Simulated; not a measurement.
Two free-standing sheets computed with a plane-wave code: MoSi2N4 (MoSi2N4-type monolayer, relaxed with r2SCAN, a = 2.893 Å); ZrSi2N4 (MoSi2N4-type monolayer, relaxed with r2SCAN, a = 3.041 Å). These are one-electron levels of isolated sheets against the vacuum level; interface dipoles and quasiparticle corrections are left out. All cells are spin-unpolarised, without nuclear motion, and some may be hypothetical.

```tsv
level	MoSi2N4 valence top (eV)	MoSi2N4 conduction bottom (eV)	ZrSi2N4 valence top (eV)	ZrSi2N4 conduction bottom (eV)
PBE	-5.28	-3.48	-6.30	-5.31
r2SCAN	-5.43	-3.54	-6.62	-5.25
HSE06	-5.86	-3.50	-7.16	-5.16
PBE0	-6.23	-3.18	-7.54	-4.83
```

Task: Work out the band offsets of the pair with HSE06.

Result: Valence offset: -5.86 − (-7.16) = 1.30 eV, with MoSi2N4 on top. Conduction offset: |-3.50 − (-5.16)| = 1.66 eV, with ZrSi2N4 lower.

Task: Which type of alignment is that, and where do carriers collect?

Result: Type II: holes collect in MoSi2N4 and electrons in ZrSi2N4, across an interlayer gap of -5.16 − (-5.86) = 0.70 eV. The levels disagree: PBE type III, r2SCAN type II, HSE06 type II, PBE0 type II.

Task: What is the lattice mismatch?

Result: (3.041 − 2.893)/2.893 = +5.1 %, so a stack forms a moiré pattern or strains both layers.

Task: Do the edges of MoSi2N4 straddle the water redox levels at pH 0, −4.44 and −5.67 eV?

Result: The conduction bottom, -3.50 eV, lies 0.94 eV above H⁺/H₂, and the valence top, -5.86 eV, 0.19 eV below O₂/H₂O: yes, before overpotentials and solvation.

Spin-orbit coupling is left out.

The meshes of the hybrids are coarse, so their gaps aren't converged to the digits shown.

Wall times with 7 atoms in the input: PBE band structure (2 runs), 5.6 to 9.8 s each; r2SCAN single point (2 runs), 12 to 14 s each; PBE relaxation (2 runs), 25 to 28 s each; r2SCAN relaxation (2 runs), 39 to 55 s each; HSE06 single point (2 runs), 85 to 95 s each; PBE0 single point (2 runs), 86 to 96 s each. They ran on 4 threads of Arm Neoverse V1. This isn't a like-for-like benchmark. The hosts were shared, and the program was a development build.
